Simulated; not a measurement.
What DFT gives for Co3C

```
Co C
1.0
     2.37032    4.10552    0.00000
    -2.37032    4.10552    0.00000
     0.00000    0.00000    3.81474
Co C
6 2
Direct
  0.83300 0.83300 0.25000
  0.16700 0.66600 0.75000
  0.33400 0.83300 0.25000
  0.16700 0.16700 0.75000
  0.83300 0.33400 0.25000
  0.66600 0.16700 0.75000
  0.33330 0.33340 0.25000
  0.66660 0.66670 0.75000
```

Level: r2SCAN, no spin polarisation; 500 eV; 6×6×7 Γ-centred mesh; gaussian occupations (width 0.0167 eV); the program, fixed geometry.

Q: What does the stress say?

A: The pressure is -14.2 GPa (compression positive), so with the atoms held at these fractions the cell would first shrink; the forces are large, so a full relaxation may end otherwise. The principal stresses -19.6, -11.5, -11.5 GPa differ, so its shape would change too.

Q: Where is the largest force?

A: The largest is on Co4 (and as large on other atoms): 0.83 eV/Å, components (0.00, 0.83, 0.00). It makes 54° with the line to a nearest neighbour, C7 at 2.35 Å.

Q: What is the formation energy?

A: 1.13 eV an atom against the elements' usual phases (free molecules for gases, crystals otherwise, with no correction for O₂ or N₂), so at this geometry it isn't bound against them. Relaxing would lower it.

Q: What happens at the Fermi level?

A: It is a metal, with about 9.4 states/eV a cell as the mean within 0.25 eV of the Fermi level, mostly Co d (93 %).

Origin: a known structure type with other elements, at an estimated volume, so it need not be a known compound. Caveats: no spin polarisation, so a magnetic state may lie lower.

The run behind this (8 atoms in its input) needed 81 s on one thread (processor not recorded). The program was a development build.
